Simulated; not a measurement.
Level of theory: DFT PBE, scalar-relativistic, plane waves, PAW. All cells share a 420 eV cutoff and Γ-centred k meshes spaced at most about 0.3 Å⁻¹ (about 0.25 or finer for metals, 2π included). Collinear spin in cells that started with moments and kept them past the coarse steps, no spin elsewhere.

These are static total energies at zero pressure.

Compare these two cells of TaTi3N4, each relaxed at this level.

A. (site moments Ti 0.2 (×3) μB)

```
Ti Ta N
1.0
     5.83415    0.00000    0.00000
    -2.91708    5.05252    0.00000
     0.00000    0.00000    2.75479
Ti Ta N
3 1 4
Direct
  0.16300 0.32599 0.50000
  0.16300 0.83700 0.50000
  0.67401 0.83700 0.50000
  0.66667 0.33333 0.50000
  0.00000 0.00000 0.00000
  0.00079 0.50039 0.00000
  0.49961 0.99921 0.00000
  0.49961 0.50039 0.00000
```

B. (site moments Ti 0.4 (×2), 0.2 μB)

```
Ti Ta N
1.0
     2.91978    0.00000    0.00000
    -1.45989    2.52861    0.00000
     0.00000    0.00000   11.00579
Ti Ta N
3 1 4
Direct
  0.33333 0.66667 0.25594
  0.33333 0.66667 0.50000
  0.33333 0.66667 0.74406
  0.33333 0.66667 0.00000
  0.00000 0.00000 0.87190
  0.00000 0.00000 0.12810
  0.00000 0.00000 0.37655
  0.00000 0.00000 0.62345
```

Task: Which placement of the atoms is lower in energy, and by how much?

Result: B is lower, by 26 meV/atom. The two share one framework of sites and differ in which element sits where. A has Ti and Ta ordered on tungsten carbide sites, space group P-6m2 (No. 187), 10.2 Å³/atom and no gap on its mesh; B has Ti and Ta ordered on tungsten carbide sites, space group P-6m2 (No. 187), 10.2 Å³/atom and no gap. Counting N atoms around Ta and Ti (those within 1.25 times the shortest such distance or 1.15 times the sum of covalent radii), A and B both have Ta 6, Ti 6. In A, around Ti lie 6 N at 2.15–2.19 Å, 6 Ti at 2.75–2.98 Å and 2 Ta at 2.92 Å; Ta has 6 N at 2.18 Å, 2 Ta at 2.75 Å and 6 Ti at 2.92 Å; N on a site of symmetry -6m2 is surrounded by 6 Ti at 2.15 Å; 1 more site not described. In B, around Ti on a site of symmetry 3m lie 6 N at 2.15–2.20 Å, 1 Ti at 2.69 Å, 1 Ta at 2.82 Å and 6 Ti at 2.92 Å; around Ta lie 6 N at 2.20 Å, 2 Ti at 2.82 Å and 6 Ta at 2.92 Å; N on its first site is surrounded by 3 Ti at 2.20 Å and 3 Ta at 2.20 Å; 2 more sites not described. Both come from invented guesses.

These runs have no spin–orbit coupling, which can matter for Ta. Another magnetic order may lie lower. Cells relaxed within their symmetry can be saddle points.

Time and hardware: of two of the runs behind this (PBE cell relaxation; inputs of 8 atoms), the shorter took 3.4 min of wall time and the longer 4.3 min, on one thread of Intel Xeon 6975P-C (Granite Rapids). Launch command: `dft run input.yaml --threads 1 --pin off --max-ram 2560MiB --backend cpu --events-out ev --progress --plain --runs-dir out`. The hosts were shared with other jobs. The program was a development build.
